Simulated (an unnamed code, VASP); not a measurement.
BaTe in VASP and in the unnamed code

```
Ba Te
1.0
     0.00000    3.21951    3.21951
     3.21951    0.00000    3.21951
     3.21951    3.21951    0.00000
Ba Te
1 1
Direct
  0.00000 0.00000 0.00000
  0.50000 0.50000 0.50000
```

Alike in both runs: task relaxation of cell and atoms; functional PBE; k mesh 9 × 9 × 9; occupations fermi-dirac, width 0.03 eV; no spin polarisation.

|  | VASP | unnamed code |
| --- | --- | --- |
| version | VASP 6.6.1 | unnamed code |
| potentials or method | VASP PAW PBE potentials, release 64 (Ba_sv, Te) | PAW with the unnamed code's default frozen-core files, scalar-relativistic |
| plane-wave cutoff (eV) | 600 | 420 |
| valence electrons in the cell | 16 | 26 |

|  | VASP | unnamed code | unnamed code less VASP |
| --- | --- | --- | --- |
| relaxed volume (Å³/atom) | 44.52 | 44.06 | -0.463 |
| relaxed cell length with the largest relative difference (Å) | 5.012 | 4.995 | -0.0174 |
| energy change over the relaxation (meV/atom) | -413 | -380 | +33.2 |

The two sets of potentials don't hold the same shells in valence.

Caveats: the volume moved by over 15 % (VASP). A k mesh can miss the band edges.

Cost of the runs:

|  | VASP | unnamed code |
| --- | --- | --- |
| wall time | not given | 12 s |
| run on | 1 core | 1 thread |
| processor | Intel Xeon Platinum 8375C (Ice Lake) | not recorded |
| launch command | `mpirun -np 1 vasp_std > vasp.out` | `dft run input.yaml --threads 1 --pin off --max-ram 2048MiB --backend cpu --events-out ev --progress --plain --runs-dir out` |

Each time is that of a single run on a shared host, so it is rough. The unnamed code's time covers its whole relaxation, of 8 steps. The unnamed code was a development build.
